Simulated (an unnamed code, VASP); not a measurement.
# Two plane-wave programs on SnS

Contents of INCAR:

```
  ALGO = Normal
  EDIFF = 1E-7
  EDIFFG = -0.005
  ENCUT = 600
  IBRION = 2
  ISIF = 3
  ISMEAR = -1
  LASPH = T
  LCHARG = F
  LREAL = F
  LWAVE = F
  NELM = 60
  NSW = 40
  PREC = Accurate
  SIGMA = 0.05
```

KPOINTS

```
k-points
0
Gamma
  7 7 7
```

The input POSCAR:

```
SnS
1.0
    3.6631762100      0.0000000000      0.0000000000
    0.0000000000      3.6631762100      0.0000000000
    0.0000000000      0.0000000000      3.6631762100
Sn S
1 1
Direct
    0.0000000000      0.0000000000      0.0000000000
    0.5000000000      0.5000000000      0.5000000000
```

Contents of input.yaml:

```yaml
crystal:
  lattice:
    - [3.66317621, 0.0, 0.0]
    - [0.0, 3.66317621, 0.0]
    - [0.0, 0.0, 3.66317621]
  atoms:
    - { symbol: Sn, position: [0.0, 0.0, 0.0] }
    - { symbol: S, position: [0.5, 0.5, 0.5] }
hamiltonian:
  xc: lda
  pseudopotentials: { kind: paw }
kpoints:
  mp_grid: { grid: [7, 7, 7] }
scf:
  occupations: { method: fermi_dirac, width: 0.05 }
output:
  forces: true
  stress: true
  eigenvalues: true
relax:
  f_tol: 0.01
  max_steps: 40
  cell: { stress_tol: 0.05 }
```

The cell was built by a generator and needn't be a form met in nature.

Alike in both runs: task relaxation of cell and atoms; functional LDA; k mesh 7 × 7 × 7; occupations fermi-dirac, width 0.05 eV; no spin polarisation.

```csv
,VASP,unnamed code
version,VASP 6.6.1,unnamed code
potentials or method,"VASP PAW LDA potentials, release 64 (Sn_d, S)",unnamed-code PAW
plane-wave cutoff (eV),600,420
valence electrons in the cell,20,20
```

VASP gave:

| Item | Value |
| --- | --- |
| gap on the k mesh at the Fermi level, each at its own relaxed structure (eV) | none |
| relaxed volume (Å³/atom) | 20.67 |
| relaxed cell length with the largest relative difference (Å) | 3.458 |
| energy change over the relaxation (meV/atom) | -122 |

Question: What did the unnamed code give for the same quantities?

Answer: gap on the k mesh at the Fermi level, each at its own relaxed structure (eV): none; relaxed volume (Å³/atom): 20.66; relaxed cell length with the largest relative difference (Å): 3.457; energy change over the relaxation (meV/atom): -123.

A gap of «none» marks a metal or a gap that the smearing closes.

Caveats: the volume moved by over 15 %; the plane-wave basis is chosen anew once the cell has moved, so the energies of steps on either side of that aren't comparable (unnamed code); the PAW data sets come from PBE, with cores solved anew for the run's functional, which leaves a small shift of forces and pressure (unnamed code).

Run times:

|  | VASP | unnamed code |
| --- | --- | --- |
| wall time | not given | 3.2 s |
| run on | 1 core | 2 threads |
| processor | AMD EPYC 7R43 (Zen 3) | Arm Neoverse V1 |
| launch command | `mpirun -np 1 vasp_std > vasp.out` | `dft run input.yaml --threads 2 --pin off --max-ram 5632MiB --backend cpu --events-out ev --progress --plain --runs-dir out` |

Each run was timed once on a shared host, so it is rough. The unnamed code's time covers its whole relaxation, of 5 steps. The unnamed code was a development build.
